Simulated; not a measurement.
Level of theory: DFT PBE, scalar-relativistic, plane waves, PAW, and for the lanthanide a 4f-in-core norm-conserving potential. Settings: cutoff 660 eV, Γ-centred meshes spaced at most about 0.3 Å⁻¹, and about 0.25 Å⁻¹ or finer for metals (2π included), Gaussian smearing. No spin polarisation in the final relaxations.

These are static total energies at zero pressure.

Compare these two cells of PrHg2F, each relaxed at this level.

1.

```xyz
4
Lattice="3.9466 0.0000 0.0000 0.0000 3.9466 0.0000 0.0000 0.0000 6.4116" Properties=species:S:1:pos:R:3 pbc="T T T"
Pr    0.0000    0.0000    0.0000
Hg    1.9733    1.9733    3.2058
Hg    0.0000    0.0000    3.2058
F     1.9733    1.9733    0.0000
```

2.

```xyz
4
Lattice="4.4280 0.0000 0.0000 0.0000 4.4280 0.0000 0.0000 0.0000 6.1137" Properties=species:S:1:pos:R:3 pbc="T T T"
Pr    0.0000    0.0000    0.0000
Hg    0.0000    0.0000    3.0569
Hg    2.2140    2.2140    0.0000
F     2.2140    2.2140    3.0569
```

**Question.** Which placement of the atoms is lower in energy, and by how much?

**Answer.** Cell 1 is lower, by 0.53 eV/atom. The two share one framework of sites and differ in which element sits where. Cell 1 has space group P4/mmm (No. 123), 25.0 Å³/atom and no gap on its mesh; cell 2 has space group P4/mmm (No. 123), 30.0 Å³/atom and no gap. Counting Hg or Pr atoms around F (for each partner element, those within 1.25 times its shortest distance or 1.15 times the sum of covalent radii, where it is the nearest in units of that sum or under 1.3; the shortest distance is added where it exceeds 1.18 times the sum of covalent radii), cell 1 has F 4 and cell 2 has F 6 from 3.1 Å. The denser one is the lower, and pressure would at first widen the difference. In cell 1, Pr is surrounded by 4 F at 2.79 Å, 2 Hg at 3.21 Å and 4 Pr at 3.95 Å; Hg on its first site has 4 Hg at 2.79 Å and 2 F at 3.21 Å; around F lie 4 Pr at 2.79 Å and 2 Hg at 3.21 Å; 1 more site not described. In cell 2, around Pr lie 6 Hg at 3.06–3.13 Å, 8 F at 4.38 Å and 4 Pr at 4.43 Å; around Hg on its first site lie 2 Pr at 3.06 Å and 4 F at 3.13 Å; F has 6 Hg at 3.06–3.13 Å (long against covalent radii, as for large ions); 1 more site not described. Both come from invented guesses. A third cell relaxed alike, in P4/mmm, lies 41 meV/atom below the lower of the two.

Spin–orbit coupling, which can matter for Hg, is left out. Cells relaxed within their symmetry can be saddle points.

The lanthanide is trivalent by construction, without f bands, f moments or other valences.

Timing: 3 of the runs behind this (PBE cell relaxation; inputs of 4 atoms) needed 5.9 to 13 min of wall time each, on one thread of Intel Xeon at 2.5 GHz (Skylake/Cascade Lake). Launch command: `dft run input.yaml --threads 1 --pin off --max-ram 2560MiB --backend cpu --events-out ev --progress --plain --runs-dir out`. The hosts were shared, so the times are rough. The program was a development build.
